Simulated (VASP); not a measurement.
Crystal: RbCoF3.

```
Co F Rb
1.0
     4.01409    0.00000    0.00000
     0.00000    4.01409    0.00000
     0.00000    0.00000    4.01409
Co F Rb
1 3 1
Direct
  0.00000 0.00000 0.00000
  0.50000 0.00000 0.00000
  0.00000 0.50000 0.00000
  0.00000 0.00000 0.50000
  0.50000 0.50000 0.50000
```

The cell was built by a generator and needn't be a form met in nature.

Base run:

```yaml
Program: VASP 6.6.1
Functional: PBE
Potentials_or_basis: VASP PAW PBE potentials, release 64 (Co, F, Rb_sv)
Cutoff: 520 eV
k_mesh: 6 × 6 × 6
Occupations: fermi-dirac, width 0.1 eV
Spin: collinear spin, typed start
Starting_moments: "[3.0, 0.0, 0.0, 0.0, 0.0] μB"
Hubbard_terms: Co d U = 5.58 eV
```

Its results: band gap on the k mesh none (metal or under the smearing width); pressure 9.7 GPa.

Problem. The run is repeated on the same cell with these changes: spin from collinear spin, typed start to no spin polarisation; further incar settings from ALGO = Fast; EDIFF = 1e-06; NBANDS = 32; ISYM = 0 to ALGO = Normal; EDIFF = 1e-06; NBANDS = 28; ISYM = 0. What comes out?

Solution. Band gap on the k mesh none (metal or under the smearing width); pressure 4.4 GPa.

Caveats: a cell with one magnetic atom can't hold antiferromagnetic order, which such compounds often take (some runs); an odd number of electrons without spin polarisation forces a metal (some runs); a magnetic or distorted state may lie lower (some runs); U without spin polarisation on a metal has little footing (some runs).

Timing: of two timed runs behind this (PBE+U single point; inputs of 5 atoms), the shorter needed 1.7 min of wall time and the longer 7.3 min, on one MPI rank of AMD EPYC 9R45 (Zen 5). Launch command: `mpirun -np 1 vasp_std > vasp.out`. The hosts were shared, so the times are rough.
